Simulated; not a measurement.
Energies and gaps of 4 cells of LuBi

4 cells of LuBi were relaxed with r2SCAN. Computed values alone, no measurements; non-magnetic cells, some hypothetical.

- h-MgO type: the symmetry is P6_3/mmc (No. 194, hexagonal); a = 5.256 Å, c = 6.140 Å in the conventional setting, 36.72 Å³ an atom. Around Lu lie 5 Bi at 3.03–3.07 Å; around Bi lie 5 Lu at 3.03–3.07 Å.
- NiAs type: space group P6_3/mmc (No. 194), hexagonal; conventional cell a = 4.390 Å, c = 7.323 Å, 30.56 Å³ an atom. Lu has 6 Bi at 3.13 Å; Bi has 6 Lu at 3.13 Å.
- rocksalt: it is cubic, Fm-3m (No. 225); a = 6.204 Å in the conventional setting, 29.85 Å³ an atom. Lu has 6 Bi at 3.10 Å; Bi has 6 Lu at 3.10 Å.
- zincblende: space group F-43m (No. 216), cubic; conventional cell a = 6.925 Å, 41.51 Å³ an atom. Around Lu lie 4 Bi at 3.00 Å; around Bi lie 4 Lu at 3.00 Å.

Energies are counted from the lowest cell, each relaxed with the functional named (k spacing about 0.3 1/Å); gaps are on the r2SCAN cells (d direct, i indirect).
```tsv
structure	space group	volume (Å³/atom)	E, r2SCAN (meV/atom)	E, PBE (meV/atom)	gap, PBE (eV)	gap, r2SCAN (eV)
h-MgO type	P6_3/mmc	36.72	218	207	none (overlap 0.77)	none (overlap 0.51)
NiAs type	P6_3/mmc	30.56	19	8	none (overlap 1.22)	none (overlap 0.96)
rocksalt	Fm-3m	29.85	0	0	none (overlap 1.28)	none (overlap 0.97)
zincblende	F-43m	41.51	465	448	1.50 d (X)	1.81 d (X)
```

Among these cells the lowest with r2SCAN is rocksalt, 19 meV an atom below the next, NiAs type. Other structures, not computed here, could lie lower. PBE agrees on the lowest cell.

Spin-orbit coupling is left out; in compounds of Pb, Bi, Tl or Hg it can lower a gap by up to about 1 eV, split its edges or invert the bands.

Where bands overlap the cell is a metal at that level, and these k meshes limit energies, forces and stress.

Run times: 17 timed runs behind this (inputs of 2 to 4 atoms) needed 4.8 to 68 s of wall time each (median 19 s), on 2 threads of Arm Neoverse N1 or Arm Neoverse V2 (where recorded). For example: PBE band structure (4 runs), 4.8 to 23 s each; r2SCAN single point (4 runs), 5.4 to 24 s each; r2SCAN relaxation (4 runs), 14 to 61 s each; PBE relaxation (4 runs), 12 to 68 s each. This isn't a like-for-like benchmark. Some hosts were shared with other jobs. The program was a development build.
